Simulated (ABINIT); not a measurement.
# TiAs (F-43m) in ABINIT: reference runs

Aim: a first look at TiAs with PBE, on the cell as given and on a disturbed one.

Program: ABINIT 10.8.3 (patched build). These are calculated values, not measurements. Logs are shortened: lines on timing, memory, paths and dates and some standing lists are left out, and cuts for length are marked. The log counts tension as positive stress, the text compression.

## (1) Starting point

Symmetry: F-43m, No. 216, cubic system. The conventional cell has a = 5.763 Å, b = 5.763 Å, c = 5.763 Å, α = 90.00°, β = 90.00°, γ = 90.00°. Around Ti (site symmetry -43m) lie 4 As at 2.50 Å. As (site symmetry -43m) is surrounded by 4 Ti at 2.50 Å.

The cell was built by a generator and needn't be a form met in nature.

## (2) Single point, PBE

run.abi reads:

```
# Pseudopotentials
pp_dirpath "./"
pseudos "Ti.GGA_PBE-JTH.xml, As.GGA_PBE-JTH.xml"

# Structure
acell 3*1.0
rprim
     0.0000000000     5.4453781089     5.4453781089
     5.4453781089     0.0000000000     5.4453781089
     5.4453781089     5.4453781089     0.0000000000
ntypat 2
znucl 22 33
natom 2
typat 1 2
xred
     0.0000000000     0.0000000000     0.0000000000
     0.7500000000     0.7500000000     0.7500000000

# Plane-wave basis
ecut 15.0
pawecutdg 30.0
pawxcdev 0

# k points
kptopt 1
ngkpt 8 8 8
nshiftk 1
shiftk 0.0 0.0 0.0

# Exchange and correlation
ixc 11

# Bands and occupations
nband 18
occopt 3
tsmear 0.05 eV

# SCF cycle
nstep 100
tolvrs 1.0e-9

# Output
iomode 3
prtwf 0
prtden 0
prteig 0
prtebands 0
enunit 2
```

Potentials or basis: JTH PAW PBE v2.0.

Launch:

```sh
$ abinit run.abi > log 2>&1
```

run.abo:

```text
.Version 10.8.3 of ABINIT
 Symmetries : space group F-4 3 m (#216); Bravais cF (face-center cubic)
================================================================================
 Values of the parameters that define the memory need of the present run
     intxc =       0    ionmov =       0      iscf =      17    lmnmax =      18
     lnmax =       6     mgfft =      30  mpssoang =       3    mqgrid =    3001
     natom =       2  nloc_mem =       2    nspden =       1   nspinor =       1
    nsppol =       1      nsym =      24    n1xccc =       1    ntypat =       2
    occopt =       3   xclevel =       2
       mpw =         915          nfft =       27000          nkpt =          29
 PAW method is used; the additional fine FFT grid is defined by:
   mgfftf=        40    nfftf =     64000
================================================================================
================================================================================

--------------------------------------------------------------------------------
------------- Echo of variables that govern the present computation ------------
--------------------------------------------------------------------------------
 -outvars: echo values of preprocessed input variables --------
            acell      1.0000000000E+00  1.0000000000E+00  1.0000000000E+00 Bohr
              amu      4.78800000E+01  7.49215900E+01
             ecut      1.50000000E+01 Hartree
           enunit           2
              ixc          11
         kptrlatt        8    0    0      0    8    0      0    0    8
          kptrlen      6.16074206E+01
            natom           2
            nband          18
            ngfft          30      30      30
          ngfftdg          40      40      40
             nkpt          29
            nstep         100
             nsym          24
           ntypat           2
           occopt           3
        pawecutdg      3.00000000E+01 Hartree
         pawxcdev           0
           prtden           0
        prtebands           0
           prteig           0
            prtwf           0
            rprim      0.0000000000E+00  5.4453781089E+00  5.4453781089E+00
                       5.4453781089E+00  0.0000000000E+00  5.4453781089E+00
                       5.4453781089E+00  5.4453781089E+00  0.0000000000E+00
          spgroup         216
           tolvrs      1.00000000E-09
           tsmear      1.83746611E-03 Hartree
            typat      1  2
           useylm           1
           xangst      0.0000000000E+00  0.0000000000E+00  0.0000000000E+00
                       4.3223549970E+00  4.3223549970E+00  4.3223549970E+00
            xcart      0.0000000000E+00  0.0000000000E+00  0.0000000000E+00
                       8.1680671633E+00  8.1680671633E+00  8.1680671633E+00
             xred      0.0000000000E+00  0.0000000000E+00  0.0000000000E+00
                       7.5000000000E-01  7.5000000000E-01  7.5000000000E-01
            znucl       22.00000   33.00000

================================================================================

 chkinp: Checking input parameters for consistency.

================================================================================
== DATASET  1 ==================================================================

--- !DatasetInfo
iteration_state: {dtset: 1, }
dimensions: {natom: 2, nkpt: 29, mband: 18, nsppol: 1, nspinor: 1, nspden: 1, mpw: 915, }
cutoff_energies: {ecut:  15.0, pawecutdg:  30.0, }
electrons: {nelect:   2.70000000E+01, charge:   0.00000000E+00, occopt:   3.00000000E+00, tsmear:   1.83746611E-03, }
meta: {optdriver: 0, ionmov: 0, optcell: 0, iscf: 17, paral_kgb: 0, }
...

 Exchange-correlation functional for the present dataset will be:
  GGA: Perdew-Burke-Ernzerhof functional - ixc=11
  J.P.Perdew, K.Burke, M.Ernzerhof, PRL 77, 3865 (1996)

 Real(R)+Recip(G) space primitive vectors, cartesian coordinates (Bohr,Bohr^-1):
 R(1)=  0.0000000  5.4453781  5.4453781  G(1)= -0.0918210  0.0918210  0.0918210
 R(2)=  5.4453781  0.0000000  5.4453781  G(2)=  0.0918210 -0.0918210  0.0918210
 R(3)=  5.4453781  5.4453781  0.0000000  G(3)=  0.0918210  0.0918210 -0.0918210
 Unit cell volume ucvol=  3.2293426E+02 bohr^3
 Angles (23,13,12)=  6.00000000E+01  6.00000000E+01  6.00000000E+01 degrees

 Coarse grid specifications (used for wave-functions):

 getcut: wavevector=  0.0000  0.0000  0.0000  ngfft=  30  30  30
         ecut(hartree)=     15.000   => boxcut(ratio)=   2.23691

 getcut : COMMENT -
  Note that boxcut > 2.2 ; recall that boxcut=Gcut(box)/Gcut(sphere) = 2
[... 57 lines left out ...]
  sigma(1 1)= -6.40991796E-06  sigma(3 2)=  0.00000000E+00
  sigma(2 2)= -6.40991796E-06  sigma(3 1)=  0.00000000E+00
  sigma(3 3)= -6.40991796E-06  sigma(2 1)=  0.00000000E+00

--- !ResultsGS
iteration_state: {dtset: 1, }
comment   : Summary of ground state results
lattice_vectors:
- [  0.0000000,   5.4453781,   5.4453781, ]
- [  5.4453781,   0.0000000,   5.4453781, ]
- [  5.4453781,   5.4453781,   0.0000000, ]
lattice_lengths: [   7.70093,    7.70093,    7.70093, ]
lattice_angles: [ 60.000,  60.000,  60.000, ] # degrees, (23, 13, 12)
lattice_volume:   3.2293426E+02
convergence: {deltae:  6.568E-11, res2:  9.735E-10, residm:  5.514E-06, diffor: null, }
etotal    :  -1.72541184E+02
entropy   :   0.00000000E+00
fermie    :   1.76127541E-01
cartesian_stress_tensor: # hartree/bohr^3
- [ -6.40991796E-06,   0.00000000E+00,   0.00000000E+00, ]
- [  0.00000000E+00,  -6.40991796E-06,   0.00000000E+00, ]
- [  0.00000000E+00,   0.00000000E+00,  -6.40991796E-06, ]
pressure_GPa:   1.8859E-01
xred      :
- [  0.0000E+00,   0.0000E+00,   0.0000E+00, Ti]
- [  7.5000E-01,   7.5000E-01,   7.5000E-01, As]
cartesian_forces: # hartree/bohr
- [  1.31346965E-29,   7.72629205E-31,  -1.46799549E-29, ]
- [ -1.31346965E-29,  -7.72629205E-31,   1.46799549E-29, ]
force_length_stats: {min:   1.97134037E-29, max:   1.97134037E-29, mean:   1.97134037E-29, }
...

 Integrated electronic density in atomic spheres:
 ------------------------------------------------
 Atom  Sphere_radius  Integrated_density
    1        2.30803         10.10324539
    2        2.10392         12.80866370

================================================================================

 ----iterations are completed or convergence reached----

 Mean square residual over all n,k,spin=   11.481E-09; max=  55.141E-07
 reduced coordinates (array xred) for    2 atoms
       0.000000000000      0.000000000000      0.000000000000
       0.750000000000      0.750000000000      0.750000000000
 rms dE/dt=  7.8636E-29; max dE/dt=  1.3463E-28; dE/dt below (all hartree)
    1       0.000000000000      0.000000000000     -0.000000000000
    2      -0.000000000000     -0.000000000000      0.000000000000

 cartesian coordinates (angstrom) at end:
    1      0.00000000000000     0.00000000000000     0.00000000000000
    2      4.32235499703760     4.32235499703760     4.32235499703760

 cartesian forces (hartree/bohr) at end:
    1      0.00000000000000     0.00000000000000    -0.00000000000000
    2     -0.00000000000000    -0.00000000000000     0.00000000000000
 frms,max,avg= 1.1381539E-29 1.4679955E-29   0.000E+00  0.000E+00  0.000E+00 h/b

 cartesian forces (eV/Angstrom) at end:
    1      0.00000000000000     0.00000000000000    -0.00000000000000
    2     -0.00000000000000    -0.00000000000000     0.00000000000000
 frms,max,avg= 5.8526226E-28 7.5487363E-28   0.000E+00  0.000E+00  0.000E+00 e/A
 length scales=  1.000000000000  1.000000000000  1.000000000000 bohr
              =  0.529177210544  0.529177210544  0.529177210544 angstroms
 Fermi (or HOMO) energy (hartree) =   0.17613   Average Vxc (hartree)=  -0.34007
 Eigenvalues (hartree) for nkpt=  29  k points:
 kpt#   1, nband= 18, wtk=  0.00195, kpt=  0.0000  0.0000  0.0000 (reduced coord)
  -1.94130   -1.11077   -1.11077   -1.11077   -1.10906   -1.10906   -1.06738   -1.06738
  -1.06738   -0.24597    0.08360    0.08360    0.08360    0.19064    0.19064    0.28039
   0.34187    0.34187
      occupation numbers for kpt#   1
   2.00000    2.00000    2.00000    2.00000    2.00000    2.00000    2.00000    2.00000
   2.00000    2.00000    2.00000    2.00000    2.00000    0.00074    0.00074    0.00000
   0.00000    0.00000
 prteigrs : prtvol=0 or 1, do not print more k-points.

 Fermi (or HOMO) energy (eV) =   4.79267   Average Vxc (eV)=  -9.25369
 Eigenvalues (   eV  ) for nkpt=  29  k points:
 kpt#   1, nband= 18, wtk=  0.00195, kpt=  0.0000  0.0000  0.0000 (reduced coord)
 -52.82541  -30.22559  -30.22559  -30.22559  -30.17907  -30.17907  -29.04480  -29.04480
 -29.04480   -6.69308    2.27496    2.27496    2.27496    5.18755    5.18755    7.62974
   9.30280    9.30280
 prteigrs : prtvol=0 or 1, do not print more k-points.

--- !EnergyTerms
iteration_state     : {dtset: 1, }
comment             : Components of total free energy in Hartree
kinetic             :  1.16507522465858E+01
hartree             :  5.28975532184808E+01
xc                  : -5.35064899231244E+00
Ewald energy        : -9.09262412522425E+01
psp_core            :  4.09100271648202E+00
local_psp           : -1.42917851815057E+02
PAW spherical_terms : -1.98505148604144E+00
internal            : -1.72540485364105E+02
'-kT*entropy'       : -6.99644459465461E-04
total_energy        : -1.72541185008564E+02
total_energy_eV     : -4.69508482860731E+03
...

--- !EnergyTermsDC
iteration_state     : {dtset: 1, }
comment             : '"Double-counting" decomposition of free energy'
band_energy         : -2.12077182885994E+01
Ewald energy        : -9.09262412522425E+01
psp_core            :  4.09100271648202E+00
xc_dc               : -5.19104023654930E+01
PAW spherical_terms : -1.25871255308701E+01
internal            : -1.72540484720723E+02
'-kT*entropy'       : -6.99644459465461E-04
total_energy_dc     : -1.72541184365182E+02
total_energy_dc_eV  : -4.69508481110000E+03
...

--- !EnergyTermsWithPAWCore
iteration_state     : {dtset: 1, }
comment             : 'Components of total free energy, including PAW core contributions'
Total energy        : -3.11480935384987E+03
Total energy DC     : -3.11480935320649E+03
Total energy (eV)   : -8.47582804102033E+04
Total energy DC (eV): -8.47582803926960E+04
...

 Cartesian components of stress tensor (hartree/bohr^3)
  sigma(1 1)= -6.40991796E-06  sigma(3 2)=  0.00000000E+00
  sigma(2 2)= -6.40991796E-06  sigma(3 1)=  0.00000000E+00
  sigma(3 3)= -6.40991796E-06  sigma(2 1)=  0.00000000E+00

-Cartesian components of stress tensor (GPa)         [Pressure=  1.8859E-01 GPa]
- sigma(1 1)= -1.88586297E-01  sigma(3 2)=  0.00000000E+00
- sigma(2 2)= -1.88586297E-01  sigma(3 1)=  0.00000000E+00
- sigma(3 3)= -1.88586297E-01  sigma(2 1)=  0.00000000E+00

== END DATASET(S) ==============================================================
================================================================================

 -outvars: echo values of variables after computation  --------
            acell      1.0000000000E+00  1.0000000000E+00  1.0000000000E+00 Bohr
           etotal     -1.7254118437E+02
            fcart      1.3134696491E-29  7.7262920536E-31 -1.4679954902E-29
                      -1.3134696491E-29 -7.7262920536E-31  1.4679954902E-29
            rprim      0.0000000000E+00  5.4453781089E+00  5.4453781089E+00
                       5.4453781089E+00  0.0000000000E+00  5.4453781089E+00
                       5.4453781089E+00  5.4453781089E+00  0.0000000000E+00
           strten     -6.4099179556E-06 -6.4099179556E-06 -6.4099179556E-06
                       0.0000000000E+00  0.0000000000E+00  0.0000000000E+00
           xangst      0.0000000000E+00  0.0000000000E+00  0.0000000000E+00
                       4.3223549970E+00  4.3223549970E+00  4.3223549970E+00
             xred      0.0000000000E+00  0.0000000000E+00  0.0000000000E+00
                       7.5000000000E-01  7.5000000000E-01  7.5000000000E-01
 Calculation completed.
```

It took 27 s on 1 thread of Arm Neoverse V1, shared host; peak memory 0.1 GiB.

What came out:

```yaml
Free_energy: -4695.0848 eV
Pressure: 0.2 GPa
Band_gap_on_the_k_mesh: none (metal or under the smearing width)
Valence_electrons_inside_the_program's_atomic_spheres: Ti 10.10; As 12.81
```

Levels at points of the mesh, in eV from the Fermi level:
| k point | band 11 | band 12 | band 13 | band 14 | band 15 | band 16 |
| --- | --- | --- | --- | --- | --- | --- |
| (0.00, 0.00, 0.00) | -2.52 | -2.52 | -2.52 | 0.39 | 0.39 | 2.84 |
| (0.50, 0.00, 0.00) | -4.13 | -2.25 | -2.25 | 0.59 | 0.59 | 0.70 |
| (0.50, 0.50, 0.00) | -4.18 | -1.84 | -1.84 | -0.57 | 0.85 | 0.87 |

## (3) Single point, PBE

run.py reads:

```python
import json, os
import numpy as np
from ase.units import GPa
from ase.calculators.abinit import Abinit, AbinitProfile
from ase import Atoms

atoms = Atoms(['Ti', 'As'],
              cell=[[0.0, 2.88157, 2.88157], [2.88157, 0.0, 2.88157], [2.88157, 2.88157, 0.0]],
              scaled_positions=[[0.0, 0.0, 0.0], [0.75, 0.75, 0.75]],
              pbc=True)

profile = AbinitProfile(command='abinit', pp_paths=[os.path.abspath('pseudos')])
params = dict(
    pps='pawxml', xc='PBE',
    ecut=408.1708,
    pawecutdg=816.3416,
    pawxcdev=0,
    kptopt=1,
    ngkpt=[8, 8, 8],
    nshiftk=1,
    shiftk=[0.0, 0.0, 0.0],
    ixc=11,
    nband=18,
    occopt=3,
    tsmear=0.05,
    nstep=100,
    tolvrs=1e-09,
    prtwf=0,
    prtden=0,
)

atoms.calc = Abinit(profile=profile, directory='run', **params)
energy = atoms.get_potential_energy()
forces = atoms.get_forces()
stress = atoms.get_stress()
print(f'energy {energy:.6f} eV')
print('forces (eV/A)')
print(np.round(forces, 5))
print('stress (GPa, Voigt, tension positive)', np.round(stress / GPa, 4))
json.dump(dict(energy=energy, forces=forces.tolist(), stress=stress.tolist(), cell=atoms.cell.tolist(), frac=atoms.get_scaled_positions(wrap=False).tolist()), open('results.json', 'w'))
```

Potentials or basis: JTH PAW PBE v2.0.

Launch:

```sh
$ python run.py
```

The program printed:

```text
energy -4695.084829 eV
forces (eV/A)
[[-0.  0.  0.]
 [ 0. -0. -0.]]
stress (GPa, Voigt, tension positive) [-0.1886 -0.1886 -0.1886  0.      0.      0.    ]
```

abinit.in:

```text
ecut 408.1708 eV
ixc 11
kptopt 1
natom 2
nband 18
ngkpt
8 8 8
nshiftk 1
nsppol 1
nstep 100
occopt 3
pawecutdg 816.3416 eV
pawxcdev 0
prtden 0
prtwf 0
shiftk
0.0 0.0 0.0
tolvrs 1e-09
tsmear 0.05 eV
#Definition of the unit cell
acell
1.00000000000000 1.00000000000000 1.00000000000000 Angstrom
rprim
0.00000000000000 2.88157000000000 2.88157000000000
2.88157000000000 0.00000000000000 2.88157000000000
2.88157000000000 2.88157000000000 0.00000000000000
chkprim 0 # Allow non-primitive cells
#Definition of the atom types
ntypat 2
znucl 22 33
#Enumerate different atomic species
typat
 1 2
pseudos "./pseudos/Ti.GGA_PBE-JTH.xml,
./pseudos/As.GGA_PBE-JTH.xml"
#Definition of the atoms
xcart
0.00000000000000 0.00000000000000 0.00000000000000
8.16806716864188 8.16806716864188 8.16806716864188
chkexit 1 # abinit.exit file in the running directory terminates after the current SCF
```

abinit.abo:

```text
.Version 10.8.3 of ABINIT
 Symmetries : space group F-4 3 m (#216); Bravais cF (face-center cubic)
================================================================================
 Values of the parameters that define the memory need of the present run
     intxc =       0    ionmov =       0      iscf =      17    lmnmax =      18
     lnmax =       6     mgfft =      30  mpssoang =       3    mqgrid =    3001
     natom =       2  nloc_mem =       2    nspden =       1   nspinor =       1
    nsppol =       1      nsym =      24    n1xccc =       1    ntypat =       2
    occopt =       3   xclevel =       2
       mpw =         915          nfft =       27000          nkpt =          29
 PAW method is used; the additional fine FFT grid is defined by:
   mgfftf=        40    nfftf =     64000
[... 262 lines left out ...]

 -outvars: echo values of variables after computation  --------
            acell      1.8897261259E+00  1.8897261259E+00  1.8897261259E+00 Bohr
           etotal     -1.7254118437E+02
            fcart     -3.7086201832E-29  2.4724134555E-29  3.7086201832E-29
                       3.7086201832E-29 -2.4724134555E-29 -3.7086201832E-29
            rprim      0.0000000000E+00  2.8815700000E+00  2.8815700000E+00
                       2.8815700000E+00  0.0000000000E+00  2.8815700000E+00
                       2.8815700000E+00  2.8815700000E+00  0.0000000000E+00
           strten     -6.4098639090E-06 -6.4098639090E-06 -6.4098639090E-06
                       0.0000000000E+00  0.0000000000E+00  0.0000000000E+00
           xangst      0.0000000000E+00  0.0000000000E+00  0.0000000000E+00
                       4.3223550000E+00  4.3223550000E+00  4.3223550000E+00
             xred      0.0000000000E+00  0.0000000000E+00  0.0000000000E+00
                       7.5000000000E-01  7.5000000000E-01  7.5000000000E-01
 Calculation completed.
```

Wall time 28 s (1 thread of Arm Neoverse V1, shared host); peak memory 0.1 GiB.

What came out:

* Free energy: -4695.0848 eV
* Pressure: 0.2 GPa
* Band gap on the k mesh: none (metal or under the smearing width)
* Valence electrons inside the program's atomic spheres: Ti 10.10; As 12.81

## (4) Single point, PBE (atoms moved at random, drawn with an rms of 0.05 Å)

run.abi reads:

```
pp_dirpath "./"
pseudos "Ti.GGA_PBE-JTH.xml, As.GGA_PBE-JTH.xml"

acell 7.7009275739 7.7009275739 7.7009275739
rprim
     0.0000000000     0.7071067812     0.7071067812
     0.7071067812     0.0000000000     0.7071067812
     0.7071067812     0.7071067812     0.0000000000
ntypat 2
znucl 22 33
natom 2
typat 1 2
xcart
     0.0119585155    -0.0090625376     0.0059216264
     4.2789383848     4.2868742286     4.3515568304 Angstrom
chkprim 0
chksymtnons 0
tolsym 1.0e-6

ecut 408.170794 eV
pawecutdg 30.0
pawxcdev 0

kptopt 1
ngkpt 8 8 8
nshiftk 1
shiftk 0.0 0.0 0.0

ixc 11

nband 18
occopt 3
tsmear 0.05 eV

nstep 100
tolvrs 1.0e-9

iomode 3
prtwf 0
prtden 0
prteig 0
prtebands 0
```

Launch:

```sh
$ abinit run.abi > log 2>&1
```

Wall time 3.8 min (1 thread of Arm Neoverse V1, shared host); peak memory 0.22 GiB.

The run converged. Its results:

```yaml
Free_energy: -4695.0667 eV
Pressure: 0.3 GPa
Largest_force: 0.575 eV/Å
Band_gap_on_the_k_mesh: none (metal or under the smearing width)
Valence_electrons_inside_the_program's_atomic_spheres: Ti 10.11; As 12.78
```

Forces on the atoms (eV/Å):
```
Ti  -0.467 -0.248  0.226
As   0.467  0.248 -0.226
```

Stress tensor (GPa, compression positive):
```
 0.24  0.96 -1.07
 0.96  0.36 -2.10
-1.07 -2.10  0.36
```

Levels at points of the mesh, in eV from the Fermi level:
| k point | band 11 | band 12 | band 13 | band 14 | band 15 | band 16 |
| --- | --- | --- | --- | --- | --- | --- |
| (0.00, 0.00, 0.00) | -2.59 | -2.50 | -2.46 | 0.39 | 0.40 | 2.82 |
| (0.50, 0.00, 0.00) | -4.12 | -2.32 | -2.28 | 0.55 | 0.63 | 0.76 |
| (0.00, 0.50, 0.00) | -4.13 | -2.27 | -2.22 | 0.54 | 0.63 | 0.70 |
| (0.50, 0.50, 0.00) | -4.18 | -1.88 | -1.80 | -0.57 | 0.84 | 0.88 |
| (0.00, 0.00, 0.50) | -4.13 | -2.16 | -2.14 | 0.55 | 0.59 | 0.59 |
| (0.50, 0.00, 0.50) | -4.18 | -1.88 | -1.80 | -0.57 | 0.84 | 0.88 |
| (0.00, 0.50, 0.50) | -4.18 | -1.91 | -1.76 | -0.57 | 0.84 | 0.88 |
| (0.50, 0.50, 0.50) | -4.12 | -2.32 | -2.29 | 0.56 | 0.63 | 0.77 |
